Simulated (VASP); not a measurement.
# C3OH4 in VASP: relaxation of the atoms with PBE

Aim: the relaxation of the atoms of C3OH4 with PBE.

All numbers are computed with VASP 6.6.1; they aren't measurements. Logs are shortened: lines on timing, memory, paths and dates and some standing lists are left out, and cuts for length are marked.

### Step 1. The structure

The cell holds a molecule in a box, 8 atoms: a = 14.309 Å, b = 14.809 Å, c = 15.309 Å, α = 90.00°, β = 90.00°, γ = 90.00°.

### Step 2. Relaxation of the atoms, PBE

Input file INCAR:

```
PREC     = Accurate       # precision mode
ENCUT    = 400            # plane-wave cutoff, eV
EDIFF    = 1E-6           # SCF threshold, eV
ISMEAR   = 0              # smearing method
SIGMA    = 0.01           # smearing width, eV
LREAL    = F              # projectors in reciprocal space
LASPH    = T              # aspherical terms in the spheres
NELM     = 80             # most SCF steps
ALGO     = Normal         # electronic algorithm
ISIF     = 2              # what is computed and relaxed
LWAVE    = F              # write WAVECAR
LCHARG   = F              # write CHGCAR
GGA      = PE             # functional
IBRION   = 2              # ionic algorithm
NSW      = 120            # ionic steps
EDIFFG   = -0.03          # ionic threshold
ISYM     = 0
```

Input file KPOINTS:

```
regular mesh
0
Gamma
  1 1 1
```

Input file POSCAR:

```
H4C3O
1.0
   14.3087968257      0.0000000000      0.0000000000
    0.0000000000     14.8087968257      0.0000000000
    0.0000000000      0.0000000000     15.3087968257
C O H
3 1 4
Selective dynamics
Direct
    0.5388529785      0.4989748382      0.4291853743  F F F
    0.5139631746      0.4725488570      0.5087260481  T T T
    0.4528328396      0.5270762972      0.5644559019  T T T
    0.4280802985      0.5066122166      0.6369280059  T T T
    0.5838069121      0.4589690024      0.3881300847  T T T
    0.5147482138      0.5621853720      0.4023582624  T T T
    0.5377143620      0.4093657668      0.5362933606  T T T
    0.4300012209      0.5912786222      0.5339229621  T T T
```

Potentials or basis: VASP PAW PBE potentials, release 64 (C, O, H).

Started as:

```
$ cat potpaw_PBE.64/C/POTCAR potpaw_PBE.64/O/POTCAR potpaw_PBE.64/H/POTCAR > POTCAR
$ mpirun -np 1 vasp_gam > vasp.out
```

OUTCAR:

```text
PREC = Accurate
   ENCUT = 400
   EDIFF = 1E-6
   ISMEAR = 0
   LREAL = F
   LASPH = T
   NELM = 80
   ISIF = 2
   GGA = PE
   IBRION = 2
   NSW = 120
   EDIFFG = -0.03
   ISYM = 0

 ion  position               nearest neighbor table
   1  0.539  0.499  0.429-   5 1.08   6 1.08   2 1.33
   2  0.514  0.473  0.509-   7 1.08   1 1.33   3 1.46
   3  0.453  0.527  0.564-   8 1.11   4 1.20   2 1.46
   4  0.428  0.507  0.637-   3 1.20
   5  0.584  0.459  0.388-   1 1.08
   6  0.515  0.562  0.402-   1 1.08
   7  0.538  0.409  0.536-   2 1.08
   8  0.430  0.591  0.534-   3 1.11

IMPORTANT INFORMATION: All symmetrisations will be switched off!
NOSYMM: (Re-)initialisation of all symmetry stuff for point group C_1.

----------------------------------------------------------------------------------------

                                     Primitive cell

  volume of cell :    3243.8738

  direct lattice vectors                    reciprocal lattice vectors
    14.308796826  0.000000000  0.000000000     0.069887078  0.000000000  0.000000000
     0.000000000 14.808796826  0.000000000     0.000000000  0.067527431  0.000000000
     0.000000000  0.000000000 15.308796826     0.000000000  0.000000000  0.065321920

  length of vectors
    14.308796826 14.808796826 15.308796826     0.069887078  0.067527431  0.065321920

  position of ions in fractional coordinates (direct lattice)
     0.538852979  0.498974838  0.429185374
     0.513963175  0.472548857  0.508726048
     0.452832840  0.527076297  0.564455902
     0.428080298  0.506612217  0.636928006
     0.583806912  0.458969002  0.388130085
     0.514748214  0.562185372  0.402358262
     0.537714362  0.409365767  0.536293361
     0.430001221  0.591278622  0.533922962

  ion indices of the primitive-cell ions
   primitive index   ion index
                 1           1
                 2           2
                 3           3
                 4           4
                 5           5
                 6           6
                 7           7
                 8           8

----------------------------------------------------------------------------------------

 KPOINTS: regular mesh

Automatic generation of k-mesh.
 Grid dimensions read from file:
 generate k-points for:    1    1    1

 Generating k-lattice:

  Cartesian coordinates                     Fractional coordinates (reciprocal lattice)
     0.069887078  0.000000000  0.000000000     1.000000000  0.000000000  0.000000000
     0.000000000  0.067527431  0.000000000     0.000000000  1.000000000  0.000000000
     0.000000000  0.000000000  0.065321920     0.000000000  0.000000000  1.000000000

  Length of vectors
     0.069887078  0.067527431  0.065321920

  Shift w.r.t. Gamma in fractional coordinates (k-lattice)
     0.000000000  0.000000000  0.000000000

 Subroutine IBZKPT returns following result:
 ===========================================

 Found      1 irreducible k-points:

 Following reciprocal coordinates:
            Coordinates               Weight
  0.000000  0.000000  0.000000      1.000000
   k-points           NKPTS =      1   k-points in BZ     NKDIM =      1   number of bands    NBANDS=     16
   number of dos      NEDOS =    301   number of ions     NIONS =      8
   total plane-waves  NPLWV = 940800
   dimension x,y,z NGX =    96 NGY =   98 NGZ =  100
   dimension x,y,z NGXF=   192 NGYF=  196 NGZF=  200
   ions per type =               3   1   4
   NGX,Y,Z   is equivalent  to a cutoff of  11.15, 11.00, 10.86 a.u.
   NGXF,Y,Z  is equivalent  to a cutoff of  22.31, 22.00, 21.72 a.u.
 SYSTEM =  unknown system
   PREC   = accura    normal or accurate (medium, high low for compatibility)
   ISTART =      0    job   : 0-new  1-cont  2-samecut
   ICHARG =      2    charge: 1-file 2-atom 10-const
   ISPIN  =      1    spin polarized calculation?
   LNONCOLLINEAR =      F non collinear calculations
   LSORBIT =      F    spin-orbit coupling
   LASPH  =      T    aspherical Exc in radial PAW
   ENCUT  =  400.0 eV  29.40 Ry    5.42 a.u.  23.33 24.15 24.96*2*pi/ulx,y,z
   NELM   =     80;   NELMIN=  2; NELMDL= -5     # of ELM steps
   EDIFF  = 0.1E-05   stopping-criterion for ELM
   LREAL  =      F    real-space projection
   EDIFFG = -.3E-01   stopping-criterion for IOM
   NSW    =    120    number of steps for IOM
   IBRION =      2    ionic relax: 0-MD 1-quasi-New 2-CG
   NFREE  =      1    steps in history (QN), initial steepest desc. (CG)
   ISIF   =      2    stress and relaxation
   ISYM   =      0    0-nonsym 1-usesym 2-fastsym
   POTIM  = 0.5000    time-step for ionic-motion
   TEBEG  =    0.0;   TEEND  =   0.0 temperature during run
   PSTRESS=    0.0 pullay stress
   NELECT =      22.0000    total number of electrons
   NUPDOWN=      -1.0000    fix difference up-down
   EMIN   =  10.00;   EMAX   =-10.00  energy-range for DOS
   EFERMI =   0.00;   METHOD = LEGACY
   ISMEAR =     0;   SIGMA  =   0.01  broadening in eV -4-tet -1-fermi 0-gaus
   EFERMI_NEDOS =   21; number of points for ismear=-14 and -15
   IALGO  =     38    algorithm
   IMIX   =      4    mixing-type and parameters
     AMIX     =   0.40;   BMIX     =  1.00
     AMIX_MAG =   1.60;   BMIX_MAG =  1.00
  volume/ion in A,a.u.               =     405.48      2736.34
  Fermi-wavevector in a.u.,A,eV,Ry     =   0.309881  0.585589  1.306513  0.096026
  Thomas-Fermi vector in A             =   1.187001
   LORBIT       =      0    0 simple, 1 ext, 2 COOP (PROOUT), +10 PAW based schemes
   GGA     = PE    functional components
   LHFCALC =     F    Hartree Fock is set to
   AEXX    =    0.0000 exact exchange contribution
   IVDW    =     0    specifies the selected vdW correction
   LEPSILON=     F    determine dielectric tensor
   LRPA    =     F    only Hartree local field effects (RPA)
 conjugate gradient relaxation of ions
 non-spin polarized calculation
 Gauss-broadening in eV      SIGMA  =   0.01
  energy-cutoff  :      400.00
  volume of cell :     3243.87
 maximum number of plane-waves:     29472
 NGX is ok and might be reduce to    96
   NGX = 47   NGY = 49   NGZ = 49

--------------------------------------- Ionic step        1  -------------------------------------------

 number of electron      21.9999998 magnetization

 Free energy of the ion-electron system (eV)
  ---------------------------------------------------
  ext. energy  EPLUGINS =         0.00000000
  ---------------------------------------------------
  free energy    TOTEN  =       -47.34983632 eV

  energy without entropy =      -47.34983632  energy(sigma->0) =      -47.34983632

------------------------ aborting loop because EDIFF is reached ----------------------------------------

  FORCE on cell =-STRESS in cart. coord.  units (eV):
  Direction    XX          YY          ZZ          XY          YZ          ZX
  --------------------------------------------------------------------------------------
  -------------------------------------------------------------------------------------
  Total       -0.5431240      0.5103996      1.9303954     -0.5401440     -1.0664098     -0.9404664
  in kB       -0.2682537      0.2520908      0.9534390     -0.2667818     -0.5267090     -0.4645045
  external PRESSURE =       0.3124254 kB  Pullay stress =       0.0000000 kB
[... 107 lines left out ...]
  FREE ENERGIE OF THE ION-ELECTRON SYSTEM (eV)
  ---------------------------------------------------
  free  energy   TOTEN  =       -47.3747577442 eV

  energy  without entropy=      -47.3747577442  energy(sigma->0) =      -47.37475774

[... ionic steps 4 to 14 ...]

--------------------------------------- Ionic step       15  -------------------------------------------

 number of electron      21.9999999 magnetization

------------------------ aborting loop because EDIFF is reached ----------------------------------------

  FORCE on cell =-STRESS in cart. coord.  units (eV):
  Direction    XX          YY          ZZ          XY          YZ          ZX
  --------------------------------------------------------------------------------------
  -------------------------------------------------------------------------------------
  Total       -1.3073820     -1.3486888     -1.1556448      0.0522612     -0.0514470     -0.0521632
  in kB       -0.6457273     -0.6661291     -0.5707830      0.0258123     -0.0254101     -0.0257639
  external PRESSURE =      -0.6275464 kB  Pullay stress =       0.0000000 kB
[... 69 lines left out ...]
  energy  without entropy=      -47.3904389994  energy(sigma->0) =      -47.39043900

--------------------------------------- Ionic step       17  -------------------------------------------

 number of electron      21.9999999 magnetization

 Free energy of the ion-electron system (eV)
  ---------------------------------------------------
  ext. energy  EPLUGINS =         0.00000000
  ---------------------------------------------------
  free energy    TOTEN  =       -47.39049891 eV

  energy without entropy =      -47.39049891  energy(sigma->0) =      -47.39049891

 E-fermi :  -5.7792     XC(G=0):  -0.4073

 val. band max:       -5.9085361488   @ k =   0.0000   0.0000   0.0000
 cond. band min:      -3.0036548455   @ k =   0.0000   0.0000   0.0000
 fundamental gap:      2.9048813033
 Fermi energy:        -5.7791775824

 k-point     1 :       0.0000    0.0000    0.0000
  band No.  band energies     occupation
      1     -26.0671      2.00000
      2     -19.9942      2.00000
      3     -16.0447      2.00000
      4     -14.0835      2.00000
      5     -11.6669      2.00000
      6     -11.5955      2.00000
[... 8 lines left out ...]
     15      -0.0380      0.00000
     16       0.2197      0.00000
[... 33 lines left out ...]
  FREE ENERGIE OF THE ION-ELECTRON SYSTEM (eV)
  ---------------------------------------------------
  free  energy   TOTEN  =       -47.3904989119 eV

  energy  without entropy=      -47.3904989119  energy(sigma->0) =      -47.39049891

 reached required accuracy - stopping structural energy minimisation
```

It took 19 min on 1 thread of AMD EPYC 7R13 (Zen 3), shared host; peak memory 1.8 GiB.

Results:

| Quantity | Value |
| --- | --- |
| Free energy | -47.3905 eV |
| Energy gained by relaxing | 5.1 meV/atom |
| Ionic steps | 17 |
| Gap between the frontier levels | 2.90 eV |

Step by step:
```
step  energy change (eV)  largest force (eV/Å)  pressure (GPa)
   1              0.0000                1.7951            0.03
   2              0.4971                7.1046           -0.18
   3             -0.0249                0.5372           -0.02
   4             -0.0250                0.4755           -0.01
   5             -0.0354                0.3957           -0.07
   6             -0.0376                0.2787           -0.05
   7             -0.0373                0.4209           -0.06
   8             -0.0393                0.2979           -0.06
   9             -0.0400                0.1134           -0.06
  10             -0.0400                0.1301           -0.06
  11             -0.0401                0.1619           -0.06
  12             -0.0402                0.0633           -0.06
  13             -0.0404                0.0683           -0.06
  14             -0.0405                0.0787           -0.06
  15             -0.0406                0.0555           -0.06
  16             -0.0406                0.0548           -0.06
  17             -0.0407                0.0331           -0.06
```

Final structure:
```
C O H
1.0
    14.30880    0.00000    0.00000
     0.00000   14.80880    0.00000
     0.00000    0.00000   15.30880
C O H
3 1 4
Cartesian
  7.7103 7.3892 6.5703
  7.3555 6.9863 7.7998
  6.4768 7.8100 8.6416
  6.1139 7.5048 9.7718
  8.3619 6.7914 5.9310
  7.3535 8.3409 6.1653
  7.6996 6.0392 8.2259
  6.1440 8.7719 8.1727
```

Caveat: the cutoff is under 1.25 times the usual one of these potentials, so pressure, stress and relaxed cells hold a basis-set (Pulay) error; the standard files for N, O and F lose accuracy on very short bonds. Expect the measured gap to be larger: semilocal functionals such as PBE lack the derivative discontinuity.
